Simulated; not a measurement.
Input and output of a field-response calculation (clamped ions) on Zr3SnO8 on the sites of tetragonal HfO2 (relaxed group Pmm2) (a plane-wave code, r2SCAN). The geometry is the r2SCAN minimum.

```yaml
crystal:
  lattice:
    - [3.5762278454, 0.0, 0.0]
    - [0.0, 7.2187237959, 0.0]
    - [0.0, 0.0, 5.29259767]
  atoms:
    - { symbol: Zr, position: [0.5, 0.0, 0.5058387834] }
    - { symbol: Zr, position: [0.0, 0.7519185708, 0.000904242] }
    - { symbol: O, position: [0.5, 0.7468940134, 0.3121283374] }
    - { symbol: O, position: [0.0, 0.0, 0.1996266111] }
    - { symbol: O, position: [0.0, 0.0, 0.6975412174] }
    - { symbol: O, position: [0.5, 0.7545435811, 0.8109207425] }
    - { symbol: Sn, position: [0.5, 0.5, 0.4918620736] }
    - { symbol: Zr, position: [0.0, 0.2480814292, 0.000904242] }
    - { symbol: O, position: [0.5, 0.2531059866, 0.3121283374] }
    - { symbol: O, position: [0.0, 0.5, 0.1771426822] }
    - { symbol: O, position: [0.0, 0.5, 0.6800819886] }
    - { symbol: O, position: [0.5, 0.2454564189, 0.8109207425] }
kpoints:
  mp_grid: { grid: [6, 4, 4] }
hamiltonian:
  xc: r2scan
scf:
  occupations: { method: fixed }
dielectric: {}
```

Some lines of the output have been replaced by numbered gaps.
```
Pseudopotential: Zr, paw, valence charge 12, recommended cutoff 500 eV (meta_gga)
Pseudopotential: O, paw, valence charge 6, recommended cutoff 500 eV (meta_gga)
Pseudopotential: Sn, paw, valence charge 14, recommended cutoff 500 eV (meta_gga)
Functional definition: r2SCAN
Crystal: 12 atoms, lattice volume = 136.633 Å³
Basis set: ecut = 500 eV, 3505 PW (Γ)
[1]
Symmetry: 4 space group operations
k-points: 52 of 96 (irreducible under 1 space group operation, time reversal used)
SCF converged after 12 iterations
Free energy (F): -23190.062655 eV
Fermi energy:    10.388394 eV
--- Per-component energies (eV) ---
  E_band       = -339.468857
  E_kinetic    = 2609.939660
  E_local      = -4848.755672
  E_nonlocal   = 574.615937
  E_hartree    = 1866.547602
  E_xc         = -1434.606929
  E_vxc        = -1590.267173
  E_paw        = -14360.627687
  E_vpaw       = -915.422661
  E_vtau       = 97.317708
  E_ewald      = -7597.169278
  E_core_change = -0.014432
--- Dielectric response (ions clamped): 3 representative field directions + reference, inside a basis on a mesh of 96 k-points ---
  ε∞ (high-frequency dielectric tensor):
[2]
  Born effective charges Z* (e; rows j = field, columns β = displacement):
    site 0:
         5.80496    0.00000    0.00000
         0.00000    5.45027    0.00000
         0.00000    0.00000    4.90709
    site 1:
         5.74231    0.00000    0.00000
         0.00000    5.70101   -0.03924
         0.00000   -0.08895    4.64321
    site 2:
        -2.02000    0.00000    0.00000
         0.00000   -3.03675   -0.36291
         0.00000   -0.34140   -2.28903
    site 3:
        -2.09818    0.00000    0.00000
         0.00000   -3.51450    0.00000
         0.00000    0.00000   -2.38549
    site 4:
        -3.79211    0.00000    0.00000
         0.00000   -1.95997    0.00000
         0.00000    0.00000   -2.39899
    site 5:
        -3.78877    0.00000    0.00000
         0.00000   -1.92315    0.15253
         0.00000    0.11468   -2.39576
    site 6:
         4.48405    0.00000    0.00000
         0.00000    4.56822    0.00000
         0.00000    0.00000    4.53977
    site 7:
         5.74231    0.00000    0.00000
         0.00000    5.70101    0.03924
         0.00000    0.08895    4.64321
    site 8:
        -2.02000    0.00000    0.00000
         0.00000   -3.03675    0.36291
         0.00000    0.34140   -2.28903
    site 9:
        -1.75575    0.00000    0.00000
         0.00000   -4.02084    0.00000
         0.00000    0.00000   -2.36538
    site 10:
        -2.51005    0.00000    0.00000
         0.00000   -2.00539    0.00000
         0.00000    0.00000   -2.21384
    site 11:
        -3.78877    0.00000    0.00000
         0.00000   -1.92315   -0.15253
         0.00000   -0.11468   -2.39576
  ε∞ is read to err by 2.0e-2, Z* by 3.0e-2 e
```

Q: What stood in the gaps? They hold ε∞ (with the ionic part, where printed), the band count.

A:
```
[1]
Bands: 61, of which v1, the nominal top of the filled ones, is band 49 counted from 1 (48 counted from 0)
[2]
        5.181990     0.000000     0.000000
        0.000000     5.120036     0.000000
        0.000000     0.000000     4.605800
```

ε∞: 5.18, 5.12 and 4.61 along x, y and z. Born charges, averaged over directions: Zr +5.36 to +5.39, O -2.72 to -2.24, Sn +4.53 e. The program notes that the ground state's band table doesn't vouch for all the bands that the response reads.

Q: What wall time did it need on 1 × NVIDIA H100 80GB HBM3 with 2 threads of AMD EPYC 7R13 Processor (Zen 3) (shared host), load about 1.6 per core, and what peak of host memory did it reach?

A: About 77 s, with a peak of 4 GiB.

No spin polarisation. The prototype was imposed, so other structures may be more stable.

Spin-orbit coupling is left out, which matters wherever the heavy atoms make up the band edges.
